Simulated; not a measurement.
An input:

```yaml
crystal:
  lattice:
    - [-1.3975143256, 1.3975143256, 1.3975143256]
    - [1.3975143256, -1.3975143256, 1.3975143256]
    - [1.3975143256, 1.3975143256, -1.3975143256]
  atoms:
    - { symbol: Mn, position: [0.0, 0.0, 0.0], spin: -0.802 }
hamiltonian:
  xc: pbe
  pseudopotentials:
    kind: paw
    paw:
      Mn: "pseudopotentials/Mn.paw"
basis:
  ecutwfc: 420
  fft_grid_basis: typed
kpoints:
  mp_grid: { grid: [26, 26, 26], shift: [0, 0, 0] }
magnetization:
  spin_polarized: true
scf:
  occupations: { method: fermi_dirac, width: 0.05 }
output:
  write_density: true
  write_potential: true
  elf: true
  volumetric_format: npy
```

and its output:

```
Engine: dft, x86_64-unknown-linux-gnu
Pseudopotentials: kind: paw
Pseudopotential: Mn, paw, valence charge 15, recommended cutoff 420 eV (normal) 
Functional definition: PBE
  parameter kappa = 0.804
  parameter beta = 0.06672455060314922
  exchange = pbe_x(kappa = kappa, mu = beta*pi^2/3)
  correlation = pbe_c(beta = beta)
Crystal: 1 atoms, lattice volume = 10.918 Å³
Basis set: ecut = 420 eV, 201 PW (Γ)
Bands: 12, of which v1, the nominal top of the filled ones, is band 8 counted from 1 (7 counted from 0)
Symmetry: 48 space group operations
Space group: Im-3m (ITA 229), of the structure as read, at distance tolerance 2.2e-5 Å
Magnetic group: BNS 229.140 (UNI 1642), of the structure as read, at distance tolerance 2.2e-5 Å
k-points: 511 of 17576
Non-local potential: Mn, projectors of the file, l = 0: 3, l = 1: 2, l = 2: 3, l = 3: 1
PAW form: soft (Blöchl's): semilocal exchange-correlation on the pseudo side does not see the compensation charge
PAW one-centre angular grid: Mn, 590 points (default); XC on 64 Gauss nodes
Initial density: superposition of atomic densities (chi_scale 0.1, normalization cell)
Starting moments: Σ|m| = 0.802 μB on 1 of 1 site
Initial wavefunctions: pseudopotential atomic-orbital guess
Functional: x = pbe(κ = 0.804, μ = 0.2195149727645171), c = pbe(β = 0.06672455060314922)
SCF iter   1: F=—  HF=-3899.454294 eV  |F-HF|=—  |Δ(HF+E_count)|=         —  Δρ=1.48e-1 (↑6.33e-2 ↓1.48e-1)  dr2=3.10e0  dr2_m=2.67e-1  M=-0.285 μB ∫|m|=0.286 μB  β_m=0.30  ethr=3.10e-3  ⟨swp⟩=3.8  Hψ=56783  notcnv=0
Mixer restart at iter 1: flushing history
SCF iter   2: F=—  HF=-3897.879617 eV  |F-HF|=—  |Δ(HF+E_count)|=    1.57e0  Δρ=3.33e-2 (↑2.25e-2 ↓3.33e-2)  dr2=3.69e-2  dr2_m=4.37e-2  M=-0.730 μB ∫|m|=0.736 μB  β_m=0.29  ethr=3.10e-3  ⟨swp⟩=3.2  Hψ=34215  notcnv=0  defer=20
SCF iter   3: F=—  HF=-3898.160163 eV  |F-HF|=—  |Δ(HF+E_count)|=   2.81e-1  Δρ=2.42e-2 (↑1.72e-2 ↓2.42e-2)  dr2=1.74e-2  dr2_m=2.63e-2  M=-0.733 μB ∫|m|=0.740 μB  β_m=0.64  ethr=2.46e-4  ⟨swp⟩=2.9  Hψ=24925  notcnv=0  defer=20
SCF iter   4: F=—  HF=-3898.672737 eV  |F-HF|=—  |Δ(HF+E_count)|=   5.13e-1  Δρ=2.41e-2 (↑5.27e-3 ↓2.41e-2)  dr2=3.58e-2  dr2_m=1.91e-2  M=-0.823 μB ∫|m|=0.839 μB  β_m=0.72  ethr=1.16e-4  ⟨swp⟩=2.9  Hψ=26530  notcnv=0  defer=20
SCF iter   5: F=-3898.687996 eV  HF=-3898.598293 eV  |F-HF|=8.97e-2  |Δ(HF+E_count)|=   7.44e-2  Δρ=6.86e-3 (↑6.01e-3 ↓6.86e-3)  dr2=4.02e-3  dr2_m=3.80e-4  M=-0.858 μB ∫|m|=0.883 μB  β_m=0.79  ethr=1.16e-4  ⟨swp⟩=3.0  Hψ=29007  notcnv=0  defer=20
SCF iter   6: F=-3898.699952 eV  HF=-3898.698616 eV  |F-HF|=1.34e-3  |Δ(HF+E_count)|=   1.00e-1  Δρ=1.96e-3 (↑1.96e-3 ↓7.11e-4)  dr2=3.63e-4  dr2_m=9.65e-5  M=-0.836 μB ∫|m|=0.856 μB  β_m=0.90  ethr=2.68e-5  ⟨swp⟩=2.3  Hψ=29147  notcnv=0  defer=20
SCF iter   7: F=-3898.700051 eV  HF=-3898.700084 eV  |F-HF|=3.31e-5  |Δ(HF+E_count)|=   1.47e-3  Δρ=1.48e-3 (↑3.14e-4 ↓1.48e-3)  dr2=1.49e-4  dr2_m=6.69e-5  M=-0.844 μB ∫|m|=0.865 μB  β_m=0.90  ethr=2.42e-6  ⟨swp⟩=1.5  Hψ=14705  notcnv=0  defer=20
SCF iter   8: F=-3898.700116 eV  HF=-3898.700116 eV  |F-HF|=6.72e-8  |Δ(HF+E_count)|=   3.20e-5  Δρ=1.32e-4 (↑5.52e-5 ↓1.32e-4)  dr2=2.63e-6  dr2_m=1.84e-7  M=-0.844 μB ∫|m|=0.864 μB  β_m=0.95  ethr=9.96e-7  ⟨swp⟩=2.3  Hψ=16256  notcnv=0  defer=20
SCF iter   9: F=-3898.700117 eV  HF=-3898.700117 eV  |F-HF|=1.98e-8  |Δ(HF+E_count)|=   1.10e-6  Δρ=4.21e-5 (↑2.57e-5 ↓4.21e-5)  dr2=2.67e-8  dr2_m=1.13e-7  M=-0.844 μB ∫|m|=0.865 μB  β_m=0.97  ethr=1.76e-8  ⟨swp⟩=2.4  Hψ=17659  notcnv=0  defer=20
SCF iter  10: F=-3898.700117 eV  HF=-3898.700117 eV  |F-HF|=4.28e-10  |Δ(HF+E_count)|=   6.72e-9  Δρ=1.62e-6 (↑1.45e-6 ↓1.62e-6)  dr2=7.12e-10  dr2_m=2.28e-11  M=-0.844 μB ∫|m|=0.865 μB  β_m=0.99  ethr=1.78e-10  ⟨swp⟩=2.1  Hψ=17722  notcnv=0  defer=20
SCF iter  11: F=-3898.700117 eV  HF=-3898.700117 eV  |F-HF|=1.68e-10  |Δ(HF+E_count)|=  4.50e-11  Δρ=1.17e-6 (↑5.33e-7 ↓1.17e-6)  dr2=2.27e-10  dr2_m=1.28e-11  M=-0.844 μB ∫|m|=0.865 μB  ethr=4.75e-12  ⟨swp⟩=1.3  Hψ=35904  notcnv=0
SCF 1 converged in 11 iterations: F = -3898.700117 eV  dr2 = 2.27e-10
at 1 of the mixer's solves, the last at iteration 4, it left a direction of its history that read negative out of its fit and stepped the other way along it
the search or the solves at the SCF's close seem to have found levels that the self-consistency loop had missed (the run counts 1). By its estimate they hold under 1e-12 electrons; where the run keeps them, the occupations were computed again with them
SCF converged after 11 iterations
Magnetization: -0.8439 μB (7.0780 up, 7.9220 down)
Absolute magnetization: 0.8646 μB (∫|ρ↑−ρ↓|, with the PAW one-centre terms)
Spin contamination: 0.0061 ħ² per cell (⟨S²⟩ above its minimum at these occupations)
Per-site moments (μB) at R_I (Å): [(-0.8394725700261451, 0.9984833992008789)]
Free energy (F): -3898.700117 eV
Harris-Foulkes:  -3898.700117 eV  (|F-HF|=1.68e-10)
Internal energy: -3898.683192 eV  (E = F + TS)
E sigma→0 (E₀):  -3898.691654 eV
Entropy (-TS):   -0.016925 eV (-16.925 meV/atom)
Fermi energy:    20.228178 eV
--- Per-component energies (eV) ---
  E_band       = -162.200123
  E_kinetic    = 307.757919
  E_local      = -1578.462417  (includes V_loc(G=0)·N_el)
  E_nonlocal   = 237.093178
  E_hartree    = 656.312133
  E_xc         = -115.583275
  E_vxc        = -148.111580  (∫ρ·V_xc dr)
  E_paw        = -1296.551130  (= ΣΔE_a)
  E_vpaw       = -293.100701  (= ΣTr[D̂ρ^β])
  E_aug_tail   = -0.000008  (compensation charges beyond the density's cutoff)
  E_ewald      = -2109.249592
  E_smearing   = -0.016925  (= −TS)
  E_closure    = 0.000000  (closes the sum)
  Σ components = -3898.700117   (vs F -3898.700117, Δ=0.00e0)
--- Band table (eV; the first three rows and the last of 1022) ---
  k-point 0 ↑: bands = ["-58.8024", "-27.1125", "-27.1125", "-27.1125", "11.7196", "19.1247", "19.1247", "19.1247", "21.2313", "21.2313", "43.8191", "43.8191"]
  k-point 1 ↑: bands = ["-58.8001", "-27.1238", "-27.1161", "-27.1126", "11.7855", "19.1007", "19.1213", "19.1669", "21.2039", "21.2330", "43.5861", "43.7854"]
  k-point 2 ↑: bands = ["-58.7933", "-27.1567", "-27.1264", "-27.1127", "11.9811", "19.0306", "19.1078", "19.2923", "21.1297", "21.2384", "42.9378", "43.6557"]
  k-point 510 ↓: bands = ["-59.5133", "-28.5823", "-28.5823", "-28.5823", "15.2557", "15.2557", "21.4959", "21.4959", "21.4959", "30.5962", "30.5962", "30.5962"]
```

Command:

```sh
dft run input.yaml --threads 1 --pin off --max-ram 3584MiB --backend cpu --events-out ev --progress --plain --runs-dir out
```

On 1 thread of Intel(R) Xeon(R) Platinum 8259CL CPU @ 2.50GHz (Skylake/Cascade Lake) (shared host) this took about 27 s of wall time and 26 s of CPU time.
